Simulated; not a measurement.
**How an unstable Zr3Os structure lowers its energy**

Level of theory: DFT PBE, scalar-relativistic, plane waves, PAW. Settings: cutoff 420 eV, Γ-centred meshes no coarser than 0.19 Å⁻¹ for metals and 0.3 Å⁻¹ for insulators (2π included), Gaussian smearing.

The start was the Cu3Au (L1_2) type (Pm-3m, No. 221), relaxed within its symmetry. A cell of 8 atoms (2 times the primitive one) was then disturbed at random, relaxed without symmetry and relaxed once more on a fine mesh. For metals, differences of a few meV/atom aren't resolved. Spin–orbit coupling is left out.

Before:

```
Zr Os
1.0
     4.32225    0.00000    0.00000
     0.00000    4.32225    0.00000
     0.00000    0.00000    4.32225
Zr Os
3 1
Direct
  0.00000 0.50000 0.50000
  0.50000 0.00000 0.50000
  0.50000 0.50000 0.00000
  0.00000 0.00000 0.00000
```

After:

```
Zr Os
1.0
     4.84777    0.00000    0.00000
     0.00000    4.84777    0.00000
     0.00000    0.00000    3.33741
Zr Os
3 1
Direct
  0.00000 0.00000 0.00000
  0.00000 0.50000 0.50000
  0.50000 0.00000 0.50000
  0.50000 0.50000 0.00000
```

Question: Is this a distortion of the same structure or a reconstruction, and what lowers the energy?

Answer: A distortion: the Zr–Os network is kept, and Pm-3m (No. 221) becomes P4/mmm (No. 123). Each Zr has on average 10 Zr contacts in place of 8, longer on average (3.06 → 3.15 Å).

Question: What does it gain?

Answer: 158 meV/atom, with the volume going from 20.19 to 19.61 Å³/atom. Against the elements the energy goes from 0.02 to -0.14 eV/atom.

Cost: 4 runs of about 11 core-minutes in all, on Intel Xeon 6975P-C (Granite Rapids) (shared hosts).